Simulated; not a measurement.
**ZrO2: Coordination and 17O quadrupole coupling**

Cell: a diffraction structure from the COD, ions relaxed with PBE at fixed cell.

```cif
data_structure
_symmetry_space_group_name_H-M 'P 1'
_symmetry_Int_Tables_number 1
_cell_length_a 5.1420
_cell_length_b 5.2087
_cell_length_c 5.3099
_cell_angle_alpha 90.000
_cell_angle_beta 99.173
_cell_angle_gamma 90.000
_cell_volume 140.40
loop_
_atom_site_label
_atom_site_type_symbol
_atom_site_fract_x
_atom_site_fract_y
_atom_site_fract_z
_atom_site_occupancy
Zr1 Zr 0.27681 0.04230 0.20980 1
Zr2 Zr 0.72319 0.54230 0.29020 1
Zr3 Zr 0.72319 0.95770 0.79020 1
Zr4 Zr 0.27681 0.45770 0.70980 1
O5 O 0.07192 0.33892 0.33920 1
O6 O 0.92808 0.83892 0.16080 1
O7 O 0.92808 0.66108 0.66080 1
O8 O 0.07192 0.16108 0.83920 1
O9 O 0.44790 0.75806 0.47948 1
O10 O 0.55210 0.25806 0.02052 1
O11 O 0.55210 0.24194 0.52052 1
O12 O 0.44790 0.74194 0.97948 1
```

Sites (sets of like atoms) are named by element and the number of their first atom in this list.

Computed with an electronic-structure code: DFT, PBEsol, plane waves and PAW, scalar-relativistic, 420 eV cutoff, Γ-centred 6×6×6 k-points, Fermi–Dirac smearing 0.02 eV.

Q(17O) = -25.58 mb.

Problem. Order the O environments from the weakest to the strongest quadrupole coupling.
A. O5: 3 Zr at 2.05–2.17 Å
B. O9: 4 Zr at 2.15–2.25 Å

Solution. A (0.598 MHz, η = 0.74), B (0.703 MHz, η = 0.74).

Like point charges on the first shell alone (each adding as 1/d³) would put O5 above O9: the covalent part of each bond and the atoms beyond the first shell count as well.

Without spin–orbit coupling (the program notes it for Zr) the gradients can shift by some per cent, and by up to a factor of two, as the program warns.

Cost: the run behind this (12 atoms in its input) took 14 s of wall time on 4 threads of Arm Neoverse V2, with a peak memory of 0.88 GiB. The command was `dft run input.yaml --threads 4 --pin off --max-ram 8192MiB --backend cpu --events-out ev --progress --plain --runs-dir out`. The host was shared with other jobs. The program was a development build.
